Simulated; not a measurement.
Theory: DFT PBE, scalar-relativistic, plane waves, PAW. All cells share a 420 eV cutoff and Γ-centred k meshes spaced at most about 0.3 Å⁻¹ (2π included). No spin polarisation.

Each guess is relaxed in cell and atoms at zero pressure, on a coarse mesh first where it starts far from rest and then on a converged one. The steps can't lower the symmetry of the start, but it can rise. Energies are static (0 K, no zero-point motion).

Two unrelaxed guesses for Al5GaSb6:

A.

Space group P-4m2 (No. 115). a = 4.028 Å, b = 4.028 Å, c = 17.088 Å, α = 90.00°, β = 90.00°, γ = 90.00°
```
atom  site  symmetry       x       y       z
  Al    2e      2mm. 0.0000  0.0000  0.1667
  Al    2f      2mm. 0.5000  0.5000  0.3333
  Al    1b      -4m2  0.5000  0.5000  0.0000
  Ga    1d      -4m2  0.0000  0.0000  0.5000
  Sb    2g      2mm. 0.5000  0.0000  0.9167
  Sb    2g      2mm. 0.5000  0.0000  0.2500
  Sb    2g      2mm. 0.0000  0.5000  0.4167
```

B.

Space group P3m1 (No. 156). a = 4.013 Å, b = 4.013 Å, c = 19.876 Å, α = 90.00°, β = 90.00°, γ = 120.00°
```json
{"atom": "Al", "site": "1c", "symmetry": "3m.", "x": "0.6667", "y": "0.3333", "z": "0.1669"}
{"atom": "Al", "site": "1c", "symmetry": "3m.", "x": "0.6667", "y": "0.3333", "z": "0.5002"}
{"atom": "Al", "site": "1c", "symmetry": "3m.", "x": "0.6667", "y": "0.3333", "z": "0.8336"}
{"atom": "Al", "site": "1b", "symmetry": "3m.", "x": "0.3333", "y": "0.6667", "z": "0.0002"}
{"atom": "Al", "site": "1b", "symmetry": "3m.", "x": "0.3333", "y": "0.6667", "z": "0.3336"}
{"atom": "Ga", "site": "1b", "symmetry": "3m.", "x": "0.3333", "y": "0.6667", "z": "0.6669"}
{"atom": "Sb", "site": "1c", "symmetry": "3m.", "x": "0.6667", "y": "0.3333", "z": "0.2914"}
{"atom": "Sb", "site": "1c", "symmetry": "3m.", "x": "0.6667", "y": "0.3333", "z": "0.6247"}
{"atom": "Sb", "site": "1c", "symmetry": "3m.", "x": "0.6667", "y": "0.3333", "z": "0.9581"}
{"atom": "Sb", "site": "1b", "symmetry": "3m.", "x": "0.3333", "y": "0.6667", "z": "0.1247"}
{"atom": "Sb", "site": "1b", "symmetry": "3m.", "x": "0.3333", "y": "0.6667", "z": "0.4581"}
{"atom": "Sb", "site": "1b", "symmetry": "3m.", "x": "0.3333", "y": "0.6667", "z": "0.7914"}
```

**Question.** Which guess leads to the lower structure, and by how much?

**Answer.** A ends lower, by 5 meV/atom. A: P-4m2 at 23.1 Å³/atom → P-4m2 at 30.1 Å³/atom; B: P3m1 at 23.1 Å³/atom → P3m1 at 30.1 Å³/atom. Counting Sb atoms around Al and Ga (those within 1.25 times the shortest such distance or 1.15 times the sum of covalent radii), the end of A and the end of B both have Al 4, Ga 4. End of A. Conventional cell: a = 4.406 Å, c = 18.626 Å. Al on a site of symmetry 2mm is surrounded by 4 Sb at 2.70 Å; Ga is surrounded by 4 Sb at 2.69 Å; around Sb on its first site lie 4 Al at 2.70 Å; 4 more sites not described. End of B. Conventional cell: a = 4.388 Å, c = 21.675 Å. Around Al on its first site lie 4 Sb at 2.69–2.70 Å; Ga has 4 Sb at 2.69–2.70 Å; around Sb on its first site lie 4 Al at 2.69–2.70 Å; 9 more sites not described.

Ends held by symmetry can be saddle points. Neither end is the lowest form computed: that has Al and Ga ordered on zinc blende sites, space group P3m1 (No. 156) and lies 3 meV/atom below the better end. Spin–orbit coupling, which can matter for Sb, is left out. Some structure types and database cells were kept out of the candidates from the start, so a known form may be missing.
